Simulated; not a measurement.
A trial cell of BeZn3Te4, before relaxation:

```
Be Zn Te
1.0
     4.47028    0.00000    0.00000
     0.00000    4.47028    0.00000
     0.00000    0.00000   12.53068
Be Zn Te
1 3 4
Direct
  0.50000 0.50000 0.00000
  0.00000 0.00000 0.75398
  0.50000 0.50000 0.50000
  0.00000 0.00000 0.24602
  0.00000 0.50000 0.37272
  0.50000 0.00000 0.11987
  0.00000 0.50000 0.88013
  0.50000 0.00000 0.62728
```

All numbers below come from an electronic-structure code, DFT PBE, scalar-relativistic, plane waves, PAW. Cutoff 420 eV, Gaussian smearing, Γ-centred meshes. Cell and atoms relax first on a coarse mesh, the cell is then made exact in the group found at 0.06 to 0.08 Å, and last on a converged mesh; the steps can't lower the symmetry of their start. No spin polarisation.

A guess keeps its type if space group and coordination stay and the shape of the cell changes little (axis ratios within about 15 %, angles within 6°); the volume may change.

Question: Will the relaxed cell still be of the starting type?

Answer: It keeps its type. The symmetry stays P-4m2 (No. 115). The volume per atom shrinks by 11.5 %, from 31.3 to 27.7 Å³. The shortest distance goes from 2.69 Å (Be–Te) to 2.51 Å (Be–Te). The ratio c/a of the conventional cell changes by a factor of 1.02. Counting neighbours within 15 % of an atom's shortest distance, the start has Be 4, Te 4, Zn 4 and the end Be 4, Te 4, Zn 4.

Energies over the elements count from the elements' standard structures at the same level, with no fitted energy shifts.

Question: At what energy does it end?

Answer: −0.422 eV/atom. It lies below the elements, which doesn't yet make it stable against other compounds or structures.

The last run used a 6×6×4 mesh (in the run's order of axes) for its 8-atom cell and Gaussian smearing of 0.02 eV. Spin–orbit coupling, which can matter for Te, is left out. The reference form of Te is held partly by dispersion forces, which this level lacks. A structure relaxed within its symmetry needn't be a true minimum.

Of two of the runs behind this (PBE cell relaxation; inputs of 8 atoms), the shorter took 43 s of wall time and the longer 1.8 min, on one thread of Intel Xeon 6975P-C (Granite Rapids). Launch command: `dft run input.yaml --threads 1 --pin off --max-ram 2560MiB --backend cpu --events-out ev --progress --plain --runs-dir out`. The hosts were shared, and the program was a development build.
